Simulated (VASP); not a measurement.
## A VASP 6.6.1 relaxation on Li$_{2}$S

INCAR

```
ISIF = 3
LCHARG = .FALSE.
SIGMA = 0.02
EDIFFG = -5E-3
ENCUT = 600
LREAL = .FALSE.
PREC = Accurate
GGA = PE
LASPH = .TRUE.
ISMEAR = -1
EDIFF = 1E-5
NBANDS = 13
NELM = 120
IBRION = 2
NSW = 40
LWAVE = .FALSE.
```

KPOINTS

```
KPOINTS created by Atomic Simulation Environment
0
Gamma
8 8 8
0 0 0
```

POSCAR

```
S  Li
 1.0000000000000000
     0.0000000000000000    2.6251423919999999    2.6251423919999999
     2.6251423919999999    0.0000000000000000    2.6251423919999999
     2.6251423919999999    2.6251423919999999    0.0000000000000000
 S   Li
   1   2
Cartesian
  0.0000000000000000  0.0000000000000000  0.0000000000000000
  1.3125711959999999  1.3125711959999999  1.3125711959999999
  3.9377135879999998  3.9377135879999998  3.9377135879999998
```

The recommended PBE PAW datasets give the neutral cell 12 valence electrons.

Command

```
mpirun -np 1 vasp_std
```

OSZICAR

```
N       E                     dE             d eps       ncg     rms          rms(c)
DAV:   1     0.522892335197E+02    0.52289E+02   -0.59524E+03   754   0.102E+03
DAV:   2    -0.450370762382E+01   -0.56793E+02   -0.53846E+02   897   0.214E+02
DAV:   3    -0.117414748141E+02   -0.72378E+01   -0.71832E+01  1457   0.512E+01
DAV:   4    -0.118581515724E+02   -0.11668E+00   -0.11664E+00   941   0.976E+00
DAV:   5    -0.118601882272E+02   -0.20367E-02   -0.20366E-02  1210   0.101E+00    0.458E+00
DAV:   6    -0.115763194837E+02    0.28387E+00   -0.40524E-01   915   0.275E+00    0.358E+00
DAV:   7    -0.115550957601E+02    0.21224E-01   -0.15048E-01  1048   0.182E+00    0.212E+00
DAV:   8    -0.115632819472E+02   -0.81862E-02   -0.22898E-02   960   0.892E-01    0.718E-01
DAV:   9    -0.115629551300E+02    0.32682E-03   -0.76131E-04  1034   0.161E-01    0.361E-01
DAV:  10    -0.115630574820E+02   -0.10235E-03   -0.46847E-04   909   0.120E-01    0.147E-01
...
DAV:   4    -0.119881931682E+02    0.29223E-03   -0.72567E-04  1190   0.165E-01    0.185E-01
DAV:   5    -0.119881489885E+02    0.44180E-04   -0.22705E-04  1397   0.923E-02    0.677E-02
DAV:   6    -0.119881423753E+02    0.66133E-05   -0.20202E-05   819   0.363E-02
   4 F= -.11988142E+02 E0= -.11988142E+02  d E =-.425084E+00
       N       E                     dE             d eps       ncg     rms          rms(c)
DAV:   1    -0.119889321914E+02   -0.78320E-03   -0.13534E-02   769   0.712E-01    0.214E-01
DAV:   2    -0.119882603961E+02    0.67180E-03   -0.21893E-03  1045   0.287E-01    0.101E-01
DAV:   3    -0.119881514903E+02    0.10891E-03   -0.33508E-04   880   0.939E-02    0.519E-02
DAV:   4    -0.119881462828E+02    0.52075E-05   -0.16987E-05   895   0.262E-02
   5 F= -.11988146E+02 E0= -.11988146E+02  d E =-.425088E+00
```

From OUTCAR

```
k-points           NKPTS =     29   k-points in BZ     NKDIM =     29   number of bands    NBANDS=     13

   NELECT =      12.0000    total number of electrons

   dimension x,y,z NGX =    30 NGY =   30 NGZ =   30
   dimension x,y,z NGXF=    60 NGYF=   60 NGZF=   60

  energy-cutoff  :      600.00
  volume of cell :       46.19
      direct lattice vectors                 reciprocal lattice vectors
    -0.000000000  2.847735984  2.847735984    -0.175578074  0.175578074  0.175578074
     2.847735984  0.000000000  2.847735984     0.175578074 -0.175578074  0.175578074
     2.847735984  2.847735984 -0.000000000     0.175578074  0.175578074 -0.175578074

 k-points in reciprocal lattice and weights: KPOINTS created by Atomic Simulation Env
   0.00000000  0.00000000  0.00000000       0.002
   0.12500000  0.00000000  0.00000000       0.016
   0.25000000  0.00000000  0.00000000       0.016
   0.37500000  0.00000000  0.00000000       0.016
   0.50000000  0.00000000  0.00000000       0.008
   0.12500000  0.12500000  0.00000000       0.012
   0.25000000  0.12500000  0.00000000       0.047
   0.37500000  0.12500000  0.00000000       0.047
   ...

 E-fermi :   1.8494

 k-point     1 :       0.0000    0.0000    0.0000
  band No.  band energies     occupation
      1     -42.7009      2.00000
      2     -42.6580      2.00000
      3      -9.5522      2.00000
      4       1.4736      2.00000
      5       1.4736      2.00000
      6       1.4736      2.00000
      7       5.7565      0.00000
      8       7.7032      0.00000
      9       7.7032      0.00000
     10       7.7032      0.00000
     11      12.6557      0.00000
     12      12.6557      0.00000
     13      13.9063      0.00000

 k-point     2 :       0.1250    0.0000    0.0000
  band No.  band energies     occupation
      1     -42.6991      2.00000
      2     -42.6595      2.00000
      3      -9.4955      2.00000
      4       0.8779      2.00000
      5       1.3856      2.00000
      6       1.3856      2.00000
      7       6.1877      0.00000
      8       7.9390      0.00000
      9       7.9390      0.00000
     10       8.0553      0.00000
     11      11.6933      0.00000
     12      11.6933      0.00000
     13      14.0534      0.00000

 k-point     3 :       0.2500    0.0000    0.0000
  band No.  band energies     occupation
      1     -42.6941      2.00000
      2     -42.6639      2.00000
      3      -9.3501      2.00000
      4      -0.2124      2.00000
      5       1.1951      2.00000
      6       1.1951      2.00000
      7       6.8573      0.00000
      8       8.2644      0.00000
      9       8.2644      0.00000
     10       8.8995      0.00000
     11      11.3251      0.00000
     12      11.3252      0.00000
     13      14.4944      0.00000

 k-point     4 :       0.3750    0.0000    0.0000
  band No.  band energies     occupation
      1     -42.6869      2.00000
      2     -42.6705      2.00000
      3      -9.1904      2.00000
      4      -1.0787      2.00000
      5       1.0288      2.00000
      6       1.0288      2.00000
      7       7.3795      0.00000
      8       8.1648      0.00000
      9       8.1649      0.00000
     10       9.6292      0.00000
     11      12.3982      0.00000
     12      12.3983      0.00000
     13      15.0486      0.00000

 ...

  Total        0.0087870      0.0087870      0.0087870      0.0000000      0.0000000     -0.0000000
  in kB        0.3048063      0.3048063      0.3048063      0.0000000      0.0000000     -0.0000000
  external PRESSURE =       0.3048063 kB  Pullay stress =       0.0000000 kB

 POSITION                                       TOTAL-FORCE (eV/Angst)
 -----------------------------------------------------------------------------------
      0.00000      0.00000      0.00000        -0.000000      0.000000     -0.000000
      1.42387      1.42387      1.42387        -0.000000     -0.000000      0.000000
      4.27160      4.27160      4.27160         0.000000      0.000000     -0.000000
 -----------------------------------------------------------------------------------
    total drift:                                0.000000     -0.000000      0.000000

  FREE ENERGIE OF THE ION-ELECTRON SYSTEM (eV)
  ---------------------------------------------------
  free  energy   TOTEN  =       -11.9881462828 eV

  energy  without entropy=      -11.9881462827  energy(sigma->0) =      -11.98814628
```

```csv
ionic step,ΔE (meV/atom),volume (Å³),largest force (eV/Å),pressure (GPa),electronic steps
1,0.0,36.18,0.000,16.32,11
2,-130.2,43.00,0.000,3.57,7
3,-139.6,47.83,0.000,-1.30,7
4,-141.7,46.41,0.000,-0.08,6
5,-141.7,46.19,0.000,0.03,4
```

It converged. Results: relaxed cell vector lengths 4.027, 4.027, 4.027 Å; relaxed cell volume 46.19 Å³.

 The volume moved far on the plane waves of the start cell, so a restart from CONTCAR is due.

On sound settings the PBE relaxation ends at 46.28 Å³.

The run took about 55 s on one core of a shared host (Intel Xeon Platinum 8488C) and held 0.17 GiB at most.
